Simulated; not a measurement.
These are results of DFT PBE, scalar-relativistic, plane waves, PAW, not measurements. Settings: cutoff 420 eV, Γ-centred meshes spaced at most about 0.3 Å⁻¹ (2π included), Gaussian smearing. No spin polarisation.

Temperature and zero-point effects are left out.

Two relaxed structures of Al3BP4:

1.

```cif
data_structure
_symmetry_space_group_name_H-M 'P-43m'
_symmetry_Int_Tables_number 215
_cell_length_a 5.2766
_cell_length_b 5.2766
_cell_length_c 5.2766
_cell_angle_alpha 90.000
_cell_angle_beta 90.000
_cell_angle_gamma 90.000
_cell_volume 146.92
loop_
_atom_site_label
_atom_site_type_symbol
_atom_site_symmetry_multiplicity
_atom_site_Wyckoff_symbol
_atom_site_fract_x
_atom_site_fract_y
_atom_site_fract_z
_atom_site_occupancy
Al1 Al 3 c 0.50000 0.00000 0.50000 1
B1 B 1 a 0.00000 0.00000 0.00000 1
P1 P 4 e 0.22591 0.77409 0.77409 1
```

2.

```cif
data_structure
_symmetry_space_group_name_H-M 'I-42m'
_symmetry_Int_Tables_number 121
_cell_length_a 5.2832
_cell_length_b 5.2832
_cell_length_c 10.4745
_cell_angle_alpha 90.000
_cell_angle_beta 90.000
_cell_angle_gamma 90.000
_cell_volume 292.37
loop_
_atom_site_label
_atom_site_type_symbol
_atom_site_symmetry_multiplicity
_atom_site_Wyckoff_symbol
_atom_site_fract_x
_atom_site_fract_y
_atom_site_fract_z
_atom_site_occupancy
Al1 Al 4 d 0.50000 0.00000 0.25000 1
Al2 Al 2 b 0.50000 0.50000 0.00000 1
B1 B 2 a 0.00000 0.00000 0.00000 1
P1 P 8 i 0.71873 0.71873 0.38605 1
```

Question: Which form is favoured at zero pressure, and by what margin per atom?

Answer: Cell 2 is lower, by 47 meV/atom. Cell 1 has Al and B ordered on zinc blende sites, space group P-43m (No. 215), 18.4 Å³/atom and a gap of 1.04 eV on its mesh; cell 2 has Al and B ordered on zinc blende sites, space group I-42m (No. 121), 18.3 Å³/atom and a gap of 1.14 eV. Counting P atoms around Al and B (those within 1.25 times the shortest such distance or 1.15 times the sum of covalent radii, 1.27 where that leaves under three), cell 1 and cell 2 both have Al 4, B 4. Both come from invented guesses. Shaken at random and relaxed again, cell 2 came back. The lowest form computed isn't among them: it has Al and B ordered on wurtzite sites, space group Pmn2_1 (No. 31), 18.3 Å³/atom and lies 8 meV/atom below the best shown.

Kohn–Sham gaps at this level usually fall short of measured ones. Cells without such a test can be saddle points. Some candidate types were left out of the draw beforehand, so a known form may be missing.
